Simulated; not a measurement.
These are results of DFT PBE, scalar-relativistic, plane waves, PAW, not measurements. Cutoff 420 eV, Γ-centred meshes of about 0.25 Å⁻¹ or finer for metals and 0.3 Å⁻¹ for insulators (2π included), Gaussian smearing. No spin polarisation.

Temperature and zero-point effects are left out.

Two forms of Hf3Ge were relaxed alike.

A.

```yaml
crystal:
  lattice:
    - [4.31159, 0.00000, 0.00000]
    - [0.00000, 4.31159, 0.00000]
    - [0.00000, 0.00000, 4.31159]
  atoms:
    - { symbol: Hf, position: [0.00000, 0.50000, 0.50000] }
    - { symbol: Hf, position: [0.50000, 0.00000, 0.50000] }
    - { symbol: Hf, position: [0.50000, 0.50000, 0.00000] }
    - { symbol: Ge, position: [0.00000, 0.00000, 0.00000] }
```

B.

```yaml
crystal:
  lattice:
    - [1.79785, -5.35864, 0.00000]
    - [1.79785, 5.35864, 0.00000]
    - [0.00000, 0.00000, 8.56340]
  atoms:
    - { symbol: Hf, position: [0.43901, 0.56098, 0.25000] }
    - { symbol: Hf, position: [0.13594, 0.86406, 0.04018] }
    - { symbol: Hf, position: [0.13594, 0.86406, 0.45981] }
    - { symbol: Hf, position: [0.56098, 0.43901, 0.75000] }
    - { symbol: Hf, position: [0.86406, 0.13594, 0.54019] }
    - { symbol: Hf, position: [0.86406, 0.13594, 0.95981] }
    - { symbol: Ge, position: [0.73410, 0.26590, 0.25000] }
    - { symbol: Ge, position: [0.26590, 0.73410, 0.75000] }
```

Question: Which is lower in energy, and by how much?

Answer: B is lower, by 174 meV/atom. A has the Cu3Au (L1_2) type, space group Pm-3m (No. 221), 20.0 Å³/atom and no gap on its mesh; B has space group Cmcm (No. 63), 20.6 Å³/atom and no gap. Counting Hf atoms around Ge (those within 1.25 times the shortest such distance or 1.15 times the sum of covalent radii; a plus sign parts nearer from farther groups), A has Ge 12 and B has Ge 8+1. In A, Hf has 4 Ge at 3.05 Å and 8 Hf at 3.05 Å; Ge has 12 Hf at 3.05 Å. In B, Hf on a site of symmetry m2m is surrounded by 2 Ge at 2.84 Å, 1 Ge at 3.16 Å, 8 Hf at 3.17–3.30 Å and 4 Hf at 3.60–3.71 Å; around Hf on a site of symmetry m lie 3 Ge at 2.75–2.85 Å, 7 Hf at 2.99–3.30 Å and 4 Hf at 3.59–3.71 Å; Ge has 8 Hf at 2.75–2.85 Å, 1 Hf at 3.16 Å and 2 Ge at 3.60 Å. Both come from trial cells of a structure search.

Spin–orbit coupling, which can matter for Hf, is left out. With atoms moved at random, B came back. A had no clear such test and can be a saddle point.

Wall time of the runs, where recorded: PBE cell relaxation (2 runs, 4 to 8 atoms), 23 s to 4.3 min each on one thread; PBE phonon run, 12 min on 3 threads. They ran on Intel Xeon 6975P-C (Granite Rapids). Launch command of the longest: `dft run input.yaml --threads 3 --pin off --max-ram 7680MiB --backend cpu --events-out ev --progress --plain --runs-dir out`. This isn't a like-for-like benchmark. The hosts were shared, and the program was a development build.
